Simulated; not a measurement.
An ordered 4-atom cell of MgCdTe2 on the zincblende lattice (P-4m2): a single-point calculation (HSE06). The geometry is the r2SCAN minimum.

Input file:
```yaml
crystal:
  lattice:
    - [4.6129369645, 0.0, 0.0]
    - [0.0, 4.6129369645, 0.0]
    - [0.0, 0.0, 6.485755527]
  atoms:
    - { symbol: Mg, position: [0.0, 0.0, 0.0] }
    - { symbol: Te, position: [0.0, 0.5, 0.2443026743] }
    - { symbol: Cd, position: [0.5, 0.5, 0.5] }
    - { symbol: Te, position: [0.5, 0.0, 0.7556973257] }
kpoints:
  mp_grid: { grid: [4, 4, 4] }
  band_path:
    path:
      - [0.0, 0.0, 0.0]
      - [0.0, 0.5, 0.0]
      - [0.5, 0.5, 0.0]
      - [0.0, 0.0, 0.5]
      - [0.0, 0.5, 0.5]
      - [0.5, 0.5, 0.5]
    npoints: 1
hamiltonian:
  xc: hse06
scf:
  occupations: { method: fixed }
  n_extra_bands: 5
output:
  forces: true
  stress: true
  eigenvalues: true
  write_density: true
  write_potential: true
  elf: true
  volumetric_format: npy
```

Command: `dft run input.yaml --threads 2 --pin off --max-ram 2211MiB --backend cpu --events-out ev --progress --plain --runs-dir out`.

Output, abridged:
```
scf.n_extra_bands = 5 over 31 filled bands (N_el = 62.0): the run solves 36 bands
Pseudopotential: Mg, paw, valence charge 10, recommended cutoff 420 eV (normal)
Pseudopotential: Te, paw, valence charge 16, recommended cutoff 420 eV (normal)
Pseudopotential: Cd, paw, valence charge 20, recommended cutoff 420 eV (normal)
Functional definition: HSE06
Crystal: 4 atoms, lattice volume = 138.012 Å³
Basis set: ecut = 420 eV, 2717 PW (Γ)
Symmetry: 8 space group operations
Space group: P-4m2 (ITA 115)
k-points: 18 of 64 (time reversal used)
[warm-up without exact exchange]
SCF iter   1: HF=-24140.815771 eV  Δρ=1.16e-3  dr2=3.50e-3
SCF iter   2: HF=-24140.815607 eV  Δρ=2.65e-4  dr2=1.21e-4
SCF 1 stopped early in 2 iterations: F = -24140.815648 eV  dr2 = 1.21e-4
[exact exchange on]
Exchange kernel: α = 0.2500, screened, ω = 0.2079 Å⁻¹, Wigner–Seitz truncation, v(0) = 1044.4955 eV·Å³, q-mesh 4×4×4
SCF iter   1: HF=-24154.089973 eV  Δρ=4.45e-3  dr2=1.99e-2
preconditioner: auto → none  [insulator: Δε(μ)=2.262 eV  ℏωp=16.1 eV]
SCF iter   2: HF=-24154.083798 eV  Δρ=1.59e-3  dr2=2.60e-3
SCF iter   3: HF=-24154.094685 eV  Δρ=1.10e-3  dr2=1.09e-3
SCF iter   4: HF=-24154.094467 eV  Δρ=2.51e-4  dr2=6.61e-5
SCF iter   5: HF=-24154.094666 eV  Δρ=1.02e-4  dr2=1.31e-5
SCF iter   6: HF=-24154.094663 eV  Δρ=1.63e-5  dr2=2.00e-6
SCF 2 stopped early in 6 iterations: F = -24154.094662 eV  dr2 = 2.00e-6
hybrid outer 1: dexx = +1.288e-2 eV, tail = 1.41e-4 eV
SCF iter   1: HF=-24154.094781 eV  Δρ=3.90e-5  dr2=2.27e-6
SCF iter   2: HF=-24154.094781 eV  Δρ=1.92e-5  dr2=5.61e-7
SCF iter   3: HF=-24154.094781 eV  Δρ=8.81e-6  dr2=4.16e-8
SCF iter   4: HF=-24154.094781 eV  Δρ=2.03e-6  dr2=9.75e-9
SCF iter   5: HF=-24154.094781 eV  Δρ=4.63e-7  dr2=4.46e-10
SCF 3 converged in 5 iterations: F = -24154.094781 eV  dr2 = 4.46e-10
hybrid outer 2: dexx = +7.481e-7 eV, tail = 4.59e-8 eV, Δε = 3.62e-3 eV, ΔF = 3.89e-3 eV/Å
hybrid SCF converged: 2 outer / 11 inner (+2 warm-up)
Free energy (F): -24154.094782 eV
Fermi energy:    5.158996 eV
--- Per-component energies (eV) ---
  E_band       = -1639.022577
  E_kinetic    = 941.984887
  E_local      = -8995.145685
  E_nonlocal   = -493.332769
  E_hartree    = 4435.401212
  E_xc         = -364.824066
  E_vxc        = -372.974300
  E_exx        = -230.082881
  E_paw        = -13575.378249
  E_vpaw       = -1130.192815
  E_ewald      = -5871.718597
  E_core_change = -0.998305
--- Forces (eV/Å), atoms counted from 1 ---
  atom   1  Mg      0.00000      0.00000      0.00000
  atom   2  Te      0.00000      0.00000    -0.00852
  atom   3  Cd      0.00000      0.00000      0.00000
  atom   4  Te      0.00000      0.00000      0.00852
--- Stress (GPa, compression-positive) ---
        0.113865       0.000000       0.000000
        0.000000       0.113865       0.000000
        0.000000       0.000000      -0.011662
  P = ⅓ Tr σ = 0.0720 GPa (0.720 kbar)
--- Band table (eV; the first three rows and the last of 18) ---
  k-point 0: bands = […, 1.2974, 3.5336, 3.5336, 5.1251, 5.1590, 5.1590, 7.4711, 8.6755, 9.1091, 11.0770, …]
  k-point 1: bands = […, 1.6977, 3.7069, 3.7069, 4.2274, 4.8685, 4.8685, 8.3813, 9.0217, 9.3579, 10.4616, …]
  k-point 2: bands = […, 2.4222, 3.2120, 4.0389, 4.0389, 4.4288, 4.4288, 9.2143, 9.5632, 9.7035, 9.8032, …]
  k-point 17: bands = […, 1.2604, 1.8798, 2.8522, 3.0741, 3.2958, 3.2958, 10.5755, 10.5755, 10.6391, 11.4621, …]
```

The rows of the band table are 0: (0, 0, 0) = Γ, 1: (0, 0, 1/4), 2: (0, 0, -1/2) = Z, 17: (-1/2, -1/2, -1/2) = A.

Levels at the listed points, from bands.tsv (eV from the Fermi energy, bands near the gap, counted from 0):
```tsv
# k_distance	band_26	band_27	band_28	band_29	band_30	band_31	band_32	band_33	band_34
# fermi_ev = 5.158996
# [0, 0, 0] at k_distance = 0.000000
# [0, 0.5, 0] at k_distance = 0.681040
# [0.5, 0.5, 0] at k_distance = 1.362079
# [0, 0, 0.5] at k_distance = 2.440159
# [0, 0.5, 0.5] at k_distance = 3.121199
# [0.5, 0.5, 0.5] at k_distance = 3.802239
# levels_relative_to = fermi_ev
0.000	-1.625	-1.625	-0.034	0.000	0.000	2.312	3.517	3.950	5.918
0.681	-2.988	-1.936	-1.857	-0.810	-0.536	4.351	4.796	6.281	6.311
1.362	-3.503	-1.614	-1.568	-1.568	-1.527	3.320	3.459	3.459	4.456
2.440	-1.947	-1.120	-1.120	-0.730	-0.730	4.055	4.404	4.544	4.644
3.121	-3.780	-0.798	-0.692	-0.513	-0.480	2.877	3.779	6.008	6.079
3.802	-3.279	-2.307	-2.085	-1.863	-1.863	5.417	5.417	5.480	6.303
```
In order the rows are Γ, X, M, Z, R, A.

Planar averages along the third cell vector, from rho_z.tsv and v_z.tsv (valence density with its augmentation; electrostatic potential energy of an electron, of which only differences have a meaning):
```
z (Å)  ρ (e/Å³)  v_es (eV)
 0.00     0.664       3.47
 0.43     0.221       5.17
 0.86     0.182       5.40
 1.30     0.548       7.19
 1.73     0.680       8.06
 2.16     0.275       5.74
 2.59     0.285       5.46
 3.03     0.845       4.97
 3.31     0.986       4.82
 3.75     0.424       5.41
 4.18     0.216       5.39
 4.61     0.550       7.29
 5.04     0.679       8.01
 5.48     0.259       5.60
 5.91     0.150       5.60
 6.34     0.577       3.73
```

With HSE06 the gap is 2.31 eV and direct, at Γ. The mean stress, +0.1 GPa, is small, and the program warns that its thresholds are loose for a hybrid's stress.

Note: simulated data, non-magnetic, for a generated structure that need not be the stable one.

Spin-orbit coupling is left out, which matters wherever the heavy atoms make up the band edges.

The meshes of the hybrids are coarse, so their gaps aren't converged to the digits shown.

Cost: 4 timed runs behind this (inputs of 4 atoms) took 7.6 s to 1.7 min of wall time each, on 2 threads (processor not recorded). Of these: r2SCAN relaxation, 34 s; HSE06 single point, 1.7 min. Each time covers all that its run computed. The program was a development build.
